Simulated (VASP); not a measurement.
# Ru: stacking-fault energies

Ru, P6_3/mmc (no. 194), 6 atoms in the cell. PBE, tilted supercell; PAW potentials Ru_pv (PBE set).

Layers: 6; Slip plane: (0001); Slip vector: 1/3<10-10>.

## Input

INCAR.step1:
```
SYSTEM = Ru
PREC     = Accurate       ! precision mode
ENCUT    = 360            ! plane-wave cutoff, eV
EDIFF    = 1E-7           ! SCF threshold, eV
ISMEAR   = 1              ! smearing method
SIGMA    = 0.15           ! smearing width, eV
ALGO     = Normal         ! electronic algorithm
LREAL    = .FALSE.        ! projectors in reciprocal space
LASPH    = .TRUE.         ! aspherical terms in the spheres
NELM     = 100            ! most SCF steps
LWAVE    = .FALSE.        ! write WAVECAR
LCHARG   = .FALSE.        ! write CHGCAR
IBRION   = 2              ! ionic algorithm
NSW      = 30             ! ionic steps
ISIF     = 3              ! what is computed and relaxed
EDIFFG   = -0.005         ! ionic threshold
KPAR     = 4             
```

INCAR.step2, as INCAR.step1 but for:
```
- ENCUT = 360
- EDIFF = 1E-7
- IBRION = 2
- NSW = 30
- ISIF = 3
- EDIFFG = -0.005
+ ENCUT = 390
+ EDIFF = 1E-6
+ NCORE = 1
```

INCAR.step3, as INCAR.step2 but for:
```
+ IBRION = 2
+ NSW = 20
+ EDIFFG = -0.02
```

KPOINTS.step1:
```
k-points
0
Gamma
  14 14 8
```

KPOINTS.step2:
```
Automatic mesh
0
Gamma
  17 17 4
  0 0 0
```

POSCAR.step1:
```
Ru
1.0
    2.7058000000      0.0000000000      0.0000000000
   -1.3529000000      2.3432915400      0.0000000000
    0.0000000000      0.0000000000      4.2819000000
Ru
2
Direct
    0.6666666700      0.3333333300      0.7500000000
    0.3333333300      0.6666666700      0.2500000000
```

POSCAR.step2:
```
Ru
1.0
    2.7166573694      0.0000000000      0.0000000000
   -1.3583286847      2.3526942978      0.0000000000
    0.0000000000      0.0000000000     12.8484919556
Ru
6
Direct
    0.6666666700      0.3333333300      0.0833350000
    0.3333333300      0.6666666700      0.2500016670
    0.6666666700      0.3333333300      0.4166683330
    0.3333333300      0.6666666700      0.5833350000
    0.6666666700      0.3333333300      0.7500016670
    0.3333333300      0.6666666700      0.9166683330
```

POSCAR.step3:
```
Ru
1.0
    2.7166573694      0.0000000000      0.0000000000
   -1.3583286847      2.3526942978      0.0000000000
   -0.3395821712     -0.1960578581     12.8484919556
Ru
6
Selective dynamics
Direct
    0.6805558370      0.3402779130      0.0833350000  F F T
    0.3750002740      0.6875001420      0.2500016670  F F T
    0.7361113920      0.3680556910      0.4166683330  F F T
    0.4305558300      0.7152779200      0.5833350000  F F T
    0.7916669480      0.3958334690      0.7500016670  F F T
    0.4861113860      0.7430556980      0.9166683330  F F T
```

POSCAR.step4:
```
Ru
1.0
    2.7166573694      0.0000000000      0.0000000000
   -1.3583286847      2.3526942978      0.0000000000
   -0.6791643424     -0.3921157163     12.8484919556
Ru
6
Selective dynamics
Direct
    0.6944450030      0.3472224970      0.0833350000  F F T
    0.4166672190      0.7083336140      0.2500016670  F F T
    0.8055561140      0.4027780520      0.4166683330  F F T
    0.5277783300      0.7638891700      0.5833350000  F F T
    0.9166672260      0.4583336080      0.7500016670  F F T
    0.6388894410      0.8194447260      0.9166683330  F F T
```

POSCAR.step5:
```
Ru
1.0
    2.7166573694      0.0000000000      0.0000000000
   -1.3583286847      2.3526942978      0.0000000000
   -1.0187465135     -0.5881735744     12.8484919556
Ru
6
Selective dynamics
Direct
    0.7083341700      0.3541670800      0.0833350000  F F T
    0.4583341630      0.7291670870      0.2500016670  F F T
    0.8750008370      0.4375004130      0.4166683330  F F T
    0.6250008300      0.8125004200      0.5833350000  F F T
    0.0416675030      0.5208337470      0.7500016670  F F T
    0.7916674970      0.8958337530      0.9166683330  F F T
```

POSCAR.step6:
```
Ru
1.0
    2.7166573694      0.0000000000      0.0000000000
   -1.3583286847      2.3526942978      0.0000000000
   -1.3583286847     -0.7842314326     12.8484919556
Ru
6
Selective dynamics
Direct
    0.7222233370      0.3611116630      0.0833350000  F F T
    0.5000011080      0.7500005590      0.2500016670  F F T
    0.9444455590      0.4722227740      0.4166683330  F F T
    0.7222233300      0.8611116700      0.5833350000  F F T
    0.1666677810      0.5833338860      0.7500016670  F F T
    0.9444455520      0.9722227810      0.9166683330  F F T
```

Commands (each step's output is kept before the next begins):
```
cat potpaw_PBE.64/Ru_pv/POTCAR > POTCAR
cp INCAR.step1 INCAR
cp KPOINTS.step1 KPOINTS
cp POSCAR.step1 POSCAR
mpirun -np 4 vasp_std > vasp.out
rm WAVECAR CHG
cp INCAR.step2 INCAR
cp KPOINTS.step2 KPOINTS
cp POSCAR.step2 POSCAR
mpirun -np 4 vasp_std > vasp.out
rm WAVECAR CHG
cp INCAR.step3 INCAR
cp POSCAR.step3 POSCAR
mpirun -np 4 vasp_std > vasp.out
rm WAVECAR CHG
cp POSCAR.step4 POSCAR
mpirun -np 4 vasp_std > vasp.out
rm WAVECAR CHG
cp POSCAR.step5 POSCAR
mpirun -np 4 vasp_std > vasp.out
rm WAVECAR CHG
cp POSCAR.step6 POSCAR
mpirun -np 4 vasp_std > vasp.out
```

## Result

- Stable fault (mJ/m²): 637
- Highest of the places run (mJ/m²): 937
- Fault area a cell (Å²): 6.391

Energy along the slip:

| Share of the slip vector | mJ/m² |
|---|---|
| 0.00 | 0 |
| 0.25 | 462 |
| 0.50 | 937 |
| 0.75 | 823 |
| 1.00 | 637 |

Limits: the atoms relax along the third lattice vector alone, which leans a little with the slip; the slip tilts the cell and so moves its k mesh: in metals the stable fault's energy is sure to about 30 mJ/m² alone, so a small one isn't resolved.

VASP 6.6.1 took 2898 s on 4 cores (Intel Xeon 6975P-C (Granite Rapids)), a shared host.
